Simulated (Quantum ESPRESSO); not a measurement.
## CoO: a ladder in the Hubbard U

How much do the magnetic results of CoO hang on the Hubbard U?

Method: LDA; plane waves with GBRV 1.5 LDA potentials, no spin-orbit coupling (settings of the first rung), in Quantum ESPRESSO 7.5.

### 1. Set-up

It takes space group I4/mmm (No. 139, tetragonal). Conventional cell: a = 3.016 Å, b = 3.016 Å, c = 4.214 Å, α = 90.00°, β = 90.00°, γ = 90.00°. Nearest to Co lie 6 O at 2.11 to 2.13 Å. Nearest to O lie 6 Co at 2.11 to 2.13 Å. Farther neighbours and most contacts between anions are not listed.

Structure file:

```cif
data_structure
_symmetry_space_group_name_H-M 'I4/mmm'
_symmetry_Int_Tables_number 139
_cell_length_a 3.0160
_cell_length_b 3.0160
_cell_length_c 4.2145
_cell_angle_alpha 90.000
_cell_angle_beta 90.000
_cell_angle_gamma 90.000
_cell_volume 38.34
loop_
_atom_site_label
_atom_site_type_symbol
_atom_site_symmetry_multiplicity
_atom_site_Wyckoff_symbol
_atom_site_fract_x
_atom_site_fract_y
_atom_site_fract_z
_atom_site_occupancy
Co1 Co 2 a 0.00000 0.00000 0.00000 1
O1 O 2 b 0.00000 0.00000 0.50000 1
```

The cell comes from the Crystallography Open Database.

### 2. Rung 1, start ferro +

pw.in reads:

```
&CONTROL
  calculation = 'scf'
  prefix = 'pwscf'
  outdir = './tmp'
  pseudo_dir = './pseudo'
  disk_io = 'nowf'
  tprnfor = .true.
  tstress = .true.
/
&SYSTEM
  ibrav = 0
  nat = 2
  ntyp = 2
  ecutwfc = 40
  ecutrho = 280
  nbnd = 20
  occupations = 'smearing'
  smearing = 'fd'
  degauss = 0.00734986
  nspin = 2
  starting_magnetization(1) = 0.1765
  starting_magnetization(2) = 0
/
&ELECTRONS
  conv_thr = 4d-09
  electron_maxstep = 150
  mixing_beta = 0.3
/
ATOMIC_SPECIES
Co     58.9332 co_lda_v1.2.uspp.F.UPF
O      15.9990 o_lda_v1.2.uspp.F.UPF
CELL_PARAMETERS bohr
  -2.8497069959    2.8497069959    3.9821207230
   2.8497069959   -2.8497069959    3.9821207230
   2.8497069959    2.8497069959   -3.9821207230
ATOMIC_POSITIONS crystal
Co      0.0000000000    0.0000000000    0.0000000000
O       0.5000000000    0.5000000000    0.0000000000
K_POINTS automatic
10 10 10 0 0 0
```

Command:

```sh
OMP_NUM_THREADS=1 mpirun -n 2 pw.x -nk 2 -in pw.in > pw.out
```

The log of the run:

```text
Program PWSCF v.7.5 starts

     Message from routine setup:
     using ibrav=0 with symmetry is DISCOURAGED, use correct ibrav instead

     K-points division:     npool     =       2
     Subspace diagonalization in iterative solution of the eigenvalue problem:

     bravais-lattice index     =            0
     lattice parameter (alat)  =       5.6656  a.u.
     unit-cell volume          =     129.3525 (a.u.)^3
     number of atoms/cell      =            2
     number of atomic types    =            2
     number of electrons       =        23.00
     number of Kohn-Sham states=           20
     kinetic-energy cutoff     =      40.0000  Ry
     charge density cutoff     =     280.0000  Ry
     scf convergence threshold =      4.0E-09
     mixing beta               =       0.3000
     number of iterations used =            8  plain     mixing
     Exchange-correlation= SLA  PZ   NOGX NOGC
                           (   1   1   0   0   0   0   0)

     celldm(1)=   5.665593  celldm(2)=   0.000000  celldm(3)=   0.000000
     celldm(4)=   0.000000  celldm(5)=   0.000000  celldm(6)=   0.000000

     crystal axes: (cart. coord. in units of alat)
               a(1) = (  -0.502985   0.502985   0.702860 )
               a(2) = (   0.502985  -0.502985   0.702860 )
               a(3) = (   0.502985   0.502985  -0.702860 )

     reciprocal axes: (cart. coord. in units 2 pi/alat)
               b(1) = (  0.000000  0.994066  0.711379 )
               b(2) = (  0.994066  0.000000  0.711379 )
               b(3) = (  0.994066  0.994066  0.000000 )

     PseudoPot. # 1 for Co read from file:
     co_lda_v1.2.uspp.F.UPF
     Pseudo is Ultrasoft + core correction, Zval = 17.0

     PseudoPot. # 2 for O  read from file:
     o_lda_v1.2.uspp.F.UPF
     Pseudo is Ultrasoft + core correction, Zval =  6.0

     atomic species   valence    mass     pseudopotential
     Co               17.00    58.93320     Co( 1.00)
     O                 6.00    15.99900     O ( 1.00)

     Starting magnetic structure
     atomic species   magnetization
     Co              0.176
     O               0.000

     16 Sym. Ops., with inversion, found

   Cartesian axes

     site n.     atom                  positions (alat units)
         1        Co     tau(   1) = (   0.0000000   0.0000000   0.0000000  )
         2        O      tau(   2) = (   0.0000000   0.0000000   0.7028603  )

     number of k points=   102  Fermi-Dirac smearing, width (Ry)=  0.0073

     Number of k-points >= 100: set verbosity='high' to print them.

     Dense  grid:    10193 G-vectors     FFT dimensions: (  32,  32,  32)

     Smooth grid:     4429 G-vectors     FFT dimensions: (  24,  24,  24)

     Check: negative core charge=   -0.000039
     Generating pointlists ...
     new r_m :   0.2899 (alat units)  1.6426 (a.u.) for type    1
     new r_m :   0.2899 (alat units)  1.6426 (a.u.) for type    2

     Initial potential from superposition of free atoms

     starting charge      22.0000, renormalised to      23.0000
     Starting wfcs are   17 randomized atomic wfcs +    3 random wfcs

     Self-consistent Calculation

     iteration #  1     ecut=    40.00 Ry     beta= 0.30
     Davidson diagonalization with overlap
     ethr =  1.00E-02,  avg # of iterations =  5.1

     total energy              =    -328.28049519 Ry
     estimated scf accuracy    <       7.09371138 Ry

     total magnetization       =     2.95 Bohr mag/cell
     absolute magnetization    =     3.00 Bohr mag/cell

     iteration #  2     ecut=    40.00 Ry     beta= 0.30
     Davidson diagonalization with overlap
     ethr =  1.00E-02,  avg # of iterations =  2.0

     total energy              =    -329.41968822 Ry
     estimated scf accuracy    <       8.56964577 Ry

     total magnetization       =     0.34 Bohr mag/cell
     absolute magnetization    =     0.40 Bohr mag/cell

     [... further iterations left out ...]

     iteration # 14     ecut=    40.00 Ry     beta= 0.30
     Davidson diagonalization with overlap
     ethr =  1.78E-09,  avg # of iterations =  1.0

     total energy              =    -330.54930527 Ry
     estimated scf accuracy    <          9.1E-09 Ry

     total magnetization       =     2.88 Bohr mag/cell
     absolute magnetization    =     2.90 Bohr mag/cell

     iteration # 15     ecut=    40.00 Ry     beta= 0.30
     Davidson diagonalization with overlap
     ethr =  3.94E-11,  avg # of iterations =  1.5

     Magnetic moment per site  (integrated on atomic sphere of radius R)
     atom   1 (R=0.290)  charge= 14.5759  magn=  2.4337
     atom   2 (R=0.290)  charge=  5.6756  magn=  0.3374

     End of self-consistent calculation

     Number of k-points >= 100: set verbosity='high' to print the bands.

     the Fermi energy is    13.6616 ev

!    total energy              =    -330.54930527 Ry
     estimated scf accuracy    <          5.8E-11 Ry
     smearing contrib. (-TS)   =      -0.00852469 Ry
     internal energy E=F+TS    =    -330.54078057 Ry

     The total energy is F=E-TS. E is the sum of the following terms:
     one-electron contribution =    -181.99982789 Ry
     hartree contribution      =     104.15915619 Ry
     xc contribution           =     -39.40767293 Ry
     ewald contribution        =    -213.29243594 Ry

     total magnetization       =     2.88 Bohr mag/cell
     absolute magnetization    =     2.90 Bohr mag/cell

     convergence has been achieved in  15 iterations

     Forces acting on atoms (cartesian axes, Ry/au):

     atom    1 type  1   force =    -0.00000000   -0.00000000   -0.00000000
     atom    2 type  2   force =     0.00000000    0.00000000   -0.00000000

     Total force =     0.000000     Total SCF correction =     0.000000

     Computing stress (Cartesian axis) and pressure

          total   stress  (Ry/bohr**3)                   (kbar)     P=     -168.98
  -0.00114815  -0.00000000  -0.00000000         -168.90       -0.00       -0.00
  -0.00000000  -0.00114815  -0.00000000           -0.00     -168.90       -0.00
  -0.00000000  -0.00000000  -0.00114971           -0.00       -0.00     -169.13

=------------------------------------------------------------------------------=
   JOB DONE.
=------------------------------------------------------------------------------=
```

Run time: 28 s. Hardware: 2 MPI ranks of Intel Xeon 6975P-C (Granite Rapids), shared host; peak memory 0.18 GiB; 55 s of CPU time.

Spin moment in the atom's sphere by atom:

```csv
atom,spin moment in the atom's sphere (μB)
Co1,2.43
O2,0.34
```

Read from the output:

- magnetization: 2.883 μB
- final state: ferromagnetic

### 3. Rung 1, start antiferro q=(1/2,1/2,1/2) +-

The wavevector q is in fractions of the reciprocal vectors of the crystal's primitive cell, as the cells of these inputs are built from it; moments change sign between cells as cos(2π q·R).

pw.in reads:

```
&CONTROL
  calculation = 'scf'
  prefix = 'pwscf'
  outdir = './tmp'
  pseudo_dir = './pseudo'
  disk_io = 'nowf'
  tprnfor = .true.
  tstress = .true.
/
&SYSTEM
  ibrav = 0
  nat = 4
  ntyp = 3
  ecutwfc = 40
  ecutrho = 280
  nbnd = 32
  occupations = 'smearing'
  smearing = 'fd'
  degauss = 0.00734986
  nspin = 2
  starting_magnetization(1) = 0.1765
  starting_magnetization(2) = -0.1765
  starting_magnetization(3) = 0
/
&ELECTRONS
  conv_thr = 8d-09
  electron_maxstep = 150
  mixing_beta = 0.3
/
ATOMIC_SPECIES
Co1    58.9332 co_lda_v1.2.uspp.F.UPF
Co2    58.9332 co_lda_v1.2.uspp.F.UPF
O      15.9990 o_lda_v1.2.uspp.F.UPF
CELL_PARAMETERS bohr
  -5.6994139919    5.6994139919    7.9642414461
   0.0000000000    0.0000000000    7.9642414461
   0.0000000000    5.6994139919    0.0000000000
ATOMIC_POSITIONS crystal
Co1     0.0000000000    0.0000000000    0.0000000000
Co2     0.5000000000    0.0000000000    0.0000000000
O       0.0000000000    0.5000000000    0.0000000000
O       0.5000000000    0.5000000000    0.0000000000
K_POINTS automatic
5 10 10 0 0 0
```

The log of the run:

```text
     [... lines left out ...]
Program PWSCF v.7.5 starts
     [... lines left out ...]
     number of atoms/cell      =            4
     [... lines left out ...]
     number of electrons       =        46.00
     number of Kohn-Sham states=           32
     kinetic-energy cutoff     =      40.0000  Ry
     charge density cutoff     =     280.0000  Ry
     scf convergence threshold =      8.0E-09
     [... lines left out ...]
     16 Sym. Ops., with inversion, found
     [... lines left out ...]
     number of k points=    63  Fermi-Dirac smearing, width (Ry)=  0.0073
     [... lines left out ...]
     iteration # 16     ecut=    40.00 Ry     beta= 0.30
     [... lines left out ...]
     Magnetic moment per site  (integrated on atomic sphere of radius R)
     atom   1 (R=0.145)  charge= 14.5915  magn=  2.2015
     atom   2 (R=0.145)  charge= 14.5915  magn= -2.2016
     atom   3 (R=0.145)  charge=  5.6633  magn= -0.0958
     atom   4 (R=0.145)  charge=  5.6633  magn=  0.0957
     [... lines left out ...]
     the Fermi energy is    13.6216 ev
!    total energy              =    -661.08205440 Ry
     estimated scf accuracy    <          1.9E-09 Ry
     smearing contrib. (-TS)   =      -0.01987792 Ry
     [... lines left out ...]
     total magnetization       =    -0.00 Bohr mag/cell
     absolute magnetization    =     4.84 Bohr mag/cell
     convergence has been achieved in  16 iterations
     [... lines left out ...]
     Total force =     0.000000     Total SCF correction =     0.000000
     [... lines left out ...]
          total   stress  (Ry/bohr**3)                   (kbar)     P=     -186.69
     [... lines left out ...]
```

The job ended after 84 s (2 MPI ranks; peak memory 0.28 GiB).

Spin moment in the atom's sphere by atom:

```csv
atom,spin moment in the atom's sphere (μB)
Co1,2.20
Co2,-2.20
O3,-0.10
O4,0.10
```

This step gave:

| Property | Result |
| --- | --- |
| magnetization | 0 μB |
| final state | antiferromagnetic |

### 4. Rung 2, start ferro +

pw.in reads:

```
&CONTROL
  calculation = 'scf'
  prefix = 'pwscf'
  outdir = './tmp'
  pseudo_dir = './pseudo'
  disk_io = 'nowf'
  tprnfor = .true.
  tstress = .true.
/
&SYSTEM
  ibrav = 0
  nat = 2
  ntyp = 2
  ecutwfc = 40
  ecutrho = 280
  nbnd = 20
  occupations = 'smearing'
  smearing = 'fd'
  degauss = 0.00734986
  nspin = 2
  starting_magnetization(1) = 0.1765
  starting_magnetization(2) = 0
/
&ELECTRONS
  conv_thr = 4d-09
  electron_maxstep = 150
  mixing_beta = 0.3
/
ATOMIC_SPECIES
Co     58.9332 co_lda_v1.2.uspp.F.UPF
O      15.9990 o_lda_v1.2.uspp.F.UPF
CELL_PARAMETERS bohr
  -2.8497069959    2.8497069959    3.9821207230
   2.8497069959   -2.8497069959    3.9821207230
   2.8497069959    2.8497069959   -3.9821207230
ATOMIC_POSITIONS crystal
Co      0.0000000000    0.0000000000    0.0000000000
O       0.5000000000    0.5000000000    0.0000000000
K_POINTS automatic
10 10 10 0 0 0
HUBBARD {ortho-atomic}
U Co-3d 1.5000
```

The log of the run:

```text
     [... lines left out ...]
Program PWSCF v.7.5 starts
     [... lines left out ...]
     number of atoms/cell      =            2
     [... lines left out ...]
     number of electrons       =        23.00
     number of Kohn-Sham states=           20
     kinetic-energy cutoff     =      40.0000  Ry
     charge density cutoff     =     280.0000  Ry
     scf convergence threshold =      4.0E-09
     [... lines left out ...]
     16 Sym. Ops., with inversion, found
     [... lines left out ...]
     number of k points=   102  Fermi-Dirac smearing, width (Ry)=  0.0073
     [... lines left out ...]
     iteration # 16     ecut=    40.00 Ry     beta= 0.30
     [... lines left out ...]
     Magnetic moment per site  (integrated on atomic sphere of radius R)
     atom   1 (R=0.290)  charge= 14.5643  magn=  2.5163
     atom   2 (R=0.290)  charge=  5.6906  magn=  0.3185
     [... lines left out ...]
     Tr[ns(  1)] (up, down, total) =   4.95816  2.38011  7.33826
     [... lines left out ...]
     the Fermi energy is    13.4129 ev
!    total energy              =    -330.49149901 Ry
     estimated scf accuracy    <          2.9E-09 Ry
     smearing contrib. (-TS)   =      -0.00764719 Ry
     [... lines left out ...]
     total magnetization       =     2.95 Bohr mag/cell
     absolute magnetization    =     2.97 Bohr mag/cell
     convergence has been achieved in  16 iterations
     [... lines left out ...]
     Total force =     0.000000     Total SCF correction =     0.000000
     [... lines left out ...]
          total   stress  (Ry/bohr**3)                   (kbar)     P=     -146.43
     [... lines left out ...]
```

Elapsed: 31 s, on 2 MPI ranks; peak memory 0.2 GiB; 62 s of CPU time.

This step gave:

```
magnetization  : 2.951 μB
final state    : ferromagnetic
largest moment : 2.516 μB
```

### 5. Rung 2, start antiferro q=(1/2,1/2,1/2) +-

pw.in reads:

```
&CONTROL
  calculation = 'scf'
  prefix = 'pwscf'
  outdir = './tmp'
  pseudo_dir = './pseudo'
  disk_io = 'nowf'
  tprnfor = .true.
  tstress = .true.
/
&SYSTEM
  ibrav = 0
  nat = 4
  ntyp = 3
  ecutwfc = 40
  ecutrho = 280
  nbnd = 32
  occupations = 'smearing'
  smearing = 'fd'
  degauss = 0.00734986
  nspin = 2
  starting_magnetization(1) = 0.1765
  starting_magnetization(2) = -0.1765
  starting_magnetization(3) = 0
/
&ELECTRONS
  conv_thr = 8d-09
  electron_maxstep = 150
  mixing_beta = 0.3
/
ATOMIC_SPECIES
Co1    58.9332 co_lda_v1.2.uspp.F.UPF
Co2    58.9332 co_lda_v1.2.uspp.F.UPF
O      15.9990 o_lda_v1.2.uspp.F.UPF
CELL_PARAMETERS bohr
  -5.6994139919    5.6994139919    7.9642414461
   0.0000000000    0.0000000000    7.9642414461
   0.0000000000    5.6994139919    0.0000000000
ATOMIC_POSITIONS crystal
Co1     0.0000000000    0.0000000000    0.0000000000
Co2     0.5000000000    0.0000000000    0.0000000000
O       0.0000000000    0.5000000000    0.0000000000
O       0.5000000000    0.5000000000    0.0000000000
K_POINTS automatic
5 10 10 0 0 0
HUBBARD {ortho-atomic}
U Co1-3d 1.5000
U Co2-3d 1.5000
```

The log of the run:

```text
     [... lines left out ...]
Program PWSCF v.7.5 starts
     [... lines left out ...]
     number of atoms/cell      =            4
     [... lines left out ...]
     number of electrons       =        46.00
     number of Kohn-Sham states=           32
     kinetic-energy cutoff     =      40.0000  Ry
     charge density cutoff     =     280.0000  Ry
     scf convergence threshold =      8.0E-09
     [... lines left out ...]
     16 Sym. Ops., with inversion, found
     [... lines left out ...]
     number of k points=    63  Fermi-Dirac smearing, width (Ry)=  0.0073
     [... lines left out ...]
     iteration # 20     ecut=    40.00 Ry     beta= 0.30
     [... lines left out ...]
     Magnetic moment per site  (integrated on atomic sphere of radius R)
     atom   1 (R=0.145)  charge= 14.5821  magn=  2.3091
     atom   2 (R=0.145)  charge= 14.5821  magn= -2.3090
     atom   3 (R=0.145)  charge=  5.6773  magn= -0.1386
     atom   4 (R=0.145)  charge=  5.6773  magn=  0.1386
     [... lines left out ...]
     Tr[ns(  1)] (up, down, total) =   4.87723  2.49760  7.37483
     [... lines left out ...]
     Tr[ns(  2)] (up, down, total) =   2.49763  4.87721  7.37484
     [... lines left out ...]
     the Fermi energy is    13.3530 ev
!    total energy              =    -660.97845447 Ry
     estimated scf accuracy    <          5.2E-10 Ry
     smearing contrib. (-TS)   =      -0.00909478 Ry
     [... lines left out ...]
     total magnetization       =     0.00 Bohr mag/cell
     absolute magnetization    =     5.16 Bohr mag/cell
     convergence has been achieved in  20 iterations
     [... lines left out ...]
     Total force =     0.000000     Total SCF correction =     0.000000
     [... lines left out ...]
          total   stress  (Ry/bohr**3)                   (kbar)     P=     -156.91
     [... lines left out ...]
```

Elapsed: 1.7 min, on 2 MPI ranks; peak memory 0.3 GiB; 3.4 min of CPU time.

This step gave:

```
magnetization  : 0 μB
final state    : antiferromagnetic
largest moment : 2.309 μB
```

### 6. Rung 3, start ferro +

pw.in reads:

```
&CONTROL
  calculation = 'scf'
  prefix = 'pwscf'
  outdir = './tmp'
  pseudo_dir = './pseudo'
  disk_io = 'nowf'
  tprnfor = .true.
  tstress = .true.
/
&SYSTEM
  ibrav = 0
  nat = 2
  ntyp = 2
  ecutwfc = 40
  ecutrho = 280
  nbnd = 20
  occupations = 'smearing'
  smearing = 'fd'
  degauss = 0.00734986
  nspin = 2
  starting_magnetization(1) = 0.1765
  starting_magnetization(2) = 0
/
&ELECTRONS
  conv_thr = 4d-09
  electron_maxstep = 150
  mixing_beta = 0.3
/
ATOMIC_SPECIES
Co     58.9332 co_lda_v1.2.uspp.F.UPF
O      15.9990 o_lda_v1.2.uspp.F.UPF
CELL_PARAMETERS bohr
  -2.8497069959    2.8497069959    3.9821207230
   2.8497069959   -2.8497069959    3.9821207230
   2.8497069959    2.8497069959   -3.9821207230
ATOMIC_POSITIONS crystal
Co      0.0000000000    0.0000000000    0.0000000000
O       0.5000000000    0.5000000000    0.0000000000
K_POINTS automatic
10 10 10 0 0 0
HUBBARD {ortho-atomic}
U Co-3d 3.0000
```

The log of the run:

```text
     [... lines left out ...]
Program PWSCF v.7.5 starts
     [... lines left out ...]
     number of atoms/cell      =            2
     [... lines left out ...]
     number of electrons       =        23.00
     number of Kohn-Sham states=           20
     kinetic-energy cutoff     =      40.0000  Ry
     charge density cutoff     =     280.0000  Ry
     scf convergence threshold =      4.0E-09
     [... lines left out ...]
     16 Sym. Ops., with inversion, found
     [... lines left out ...]
     number of k points=   102  Fermi-Dirac smearing, width (Ry)=  0.0073
     [... lines left out ...]
     iteration # 15     ecut=    40.00 Ry     beta= 0.30
     [... lines left out ...]
     Magnetic moment per site  (integrated on atomic sphere of radius R)
     atom   1 (R=0.290)  charge= 14.5572  magn=  2.5491
     atom   2 (R=0.290)  charge=  5.6996  magn=  0.2905
     [... lines left out ...]
     Tr[ns(  1)] (up, down, total) =   4.96496  2.35149  7.31645
     [... lines left out ...]
     the Fermi energy is    13.1294 ev
!    total energy              =    -330.43852579 Ry
     estimated scf accuracy    <          1.9E-09 Ry
     smearing contrib. (-TS)   =      -0.00805178 Ry
     [... lines left out ...]
     total magnetization       =     2.96 Bohr mag/cell
     absolute magnetization    =     2.97 Bohr mag/cell
     convergence has been achieved in  15 iterations
     [... lines left out ...]
     Total force =     0.000000     Total SCF correction =     0.000000
     [... lines left out ...]
          total   stress  (Ry/bohr**3)                   (kbar)     P=     -130.80
     [... lines left out ...]
```

Elapsed: 29 s, on 2 MPI ranks; peak memory 0.2 GiB.

Read from the output:

```
magnetization  : 2.956 μB
final state    : ferromagnetic
largest moment : 2.549 μB
```

(Part 1 of 3 ends here.)

[Logs and program files are shortened in this print: banners, set-up blocks, solver, clock and traceback lines can be left out without a mark of their own.]

[Logs are printed without paths, hosts, clocks, repeated set-up lines and the standing remarks that a program may print on its own settings, such as how far it seeks lower states.]

[Hosts, paths, dates, database ids (printed as entryN), source tags and the programs' standing remarks are cut or masked in the printed files.]

[Where a cell is said to come from a database of computed structures, the database is the Materials Project.]
